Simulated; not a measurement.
Two states of GdB2Rh2

```
B Gd Rh
1.0
     5.36521    0.07723   -0.03354
    -2.61572    4.54081    0.04431
    -0.01932    0.01832    3.08982
B Gd Rh
2 1 2
Direct
  0.35382 0.67751 0.98764
  0.66056 0.32896 0.98056
  0.99803 0.01143 0.99211
  0.50731 0.00128 0.48113
  0.98495 0.49299 0.52491
```

Method: PBE; PAW, plane waves to 420 eV, 4×4×6 (shifted by 0.5, 0, 0.5 steps) mesh, fermi-dirac occupations (width 0.1 eV), atoms fixed.

State A: no moments (no spin polarisation). State B: Gd3 up (collinear spin).

Compare the two self-consistent states.

State B is lower by 1468.8 meV an atom at zero smearing; in free energy at this smearing B lies -1396.9 meV an atom from A.

```tsv
state	free energy (meV/atom)	largest moment in a small sphere (μB)	net moment (μB/cell)	gap on mesh (eV)	pressure (GPa)	largest force (eV/Å)
A	1396.9	0.00	0.00	metal	-3.3	1.46
B	0.0	7.06	7.36	metal	-1.7	1.51
```

Origin: a cell with a point defect, so it need not be a known compound. Caveats: the k mesh is coarse if the cell is a metal; atoms or cell far from equilibrium; f shells without a U or exact exchange are poorly placed; open f shell without moments.

Of two timed runs behind this (inputs of 5 atoms), the shorter needed 75 s of wall time and the longer 95 s, on one thread (processor not recorded). The program was a development build.
